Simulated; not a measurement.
## Equation of state of cadmium, fcc

Level of theory: DFT, PBEsol, plane waves (420 eV) with PAW, scalar-relativistic. (PAW data from PBE, frozen cores regenerated.)

The cell is scaled uniformly from the relaxed one, with fractional coordinates and shape fixed. Energies are extrapolated to zero smearing, pressures are those at the given smearing. Magnetic state: spin not included.

```
V (Å³/atom)  E − E₀ (meV/atom)  P (GPa)
     18.451               73.7    10.77
     19.290               29.6     6.19
     20.129                6.6     2.67
     20.967                0.0    -0.04
     21.806                6.0    -2.12
     22.645               21.5    -3.70
     23.483               44.4    -4.87
```

(1) Fit a third-order Birch-Murnaghan equation.

Answers

(1) V₀ = 20.95 Å³/atom, B₀ = 60 GPa, B₀′ = 5.6.

Run times: 7 timed runs behind this (PBEsol equation of state) needed 1 to 1.7 s of wall time each (median 1.1 s), on 2 threads (processor not recorded). The program was a development build.
